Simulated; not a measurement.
**Relaxing RbAlMo**

Theory: DFT PBE, scalar-relativistic, plane waves, PAW. Cutoff 420 eV, Γ-centred k mesh, Gaussian smearing, no spin polarisation in the final step.

RbAlMo was placed on the matlockite structure type (P4/nmm, No. 129), with Rb in place of Pb, Al in place of Cl, Mo in place of F, at a guessed volume.

```yaml
crystal:
  lattice:
    - [4.19648, 0.00000, 0.00000]
    - [0.00000, 4.19648, 0.00000]
    - [0.00000, 0.00000, 7.38528]
  atoms:
    - { symbol: Rb, position: [0.50000, 0.00000, 0.20550] }
    - { symbol: Rb, position: [0.00000, 0.50000, 0.79450] }
    - { symbol: Al, position: [0.50000, 0.00000, 0.64850] }
    - { symbol: Al, position: [0.00000, 0.50000, 0.35150] }
    - { symbol: Mo, position: [0.00000, 0.00000, 0.00000] }
    - { symbol: Mo, position: [0.50000, 0.50000, 0.00000] }
```

Cell and atoms relax at zero pressure; the relaxation can't lower the symmetry of the start. After a coarse first stage the cell is made exact in the group found at 0.06 Å.

The zero of energy is the elements' standard structures at the same level; no fitted shifts are applied.

Question: What does it relax into?

Answer: It keeps P4/nmm (No. 129), but not the shape of the type it started on. Conventional cell: a = 3.705 Å, c = 13.936 Å. Around Rb lie 4 Al at 3.60 Å and 4 Rb at 3.71 Å; Al has 4 Mo at 2.76 Å; Mo has 4 Mo at 2.62 Å and 4 Al at 2.76 Å.

```
Rb Al Mo
1.0
     3.70522    0.00000    0.00000
     0.00000    3.70522    0.00000
     0.00000    0.00000   13.93600
Rb Al Mo
2 2 2
Direct
  0.50000 0.00000 0.32400
  0.00000 0.50000 0.67600
  0.50000 0.00000 0.85339
  0.00000 0.50000 0.14661
  0.00000 0.00000 0.00000
  0.50000 0.50000 0.00000
```

Question: What are its volume, energy, density and gap?

Answer: The volume per atom is 31.89 Å³ and the density is 3.62 g/cm³. The energy over the elements is 0.51 eV/atom and the gap on the 10×10×4 mesh is 0 eV (a metal).

The final run used a 10×10×4 mesh on its 6-atom cell and 0.10 eV smearing. For metals, differences of a few meV/atom aren't resolved. A later test with randomly moved atoms lowered the energy by 28 meV/atom on a coarse mesh, so it isn't stable against such moves and is likely a saddle point held by symmetry. The steps took about 13 core-minutes in all.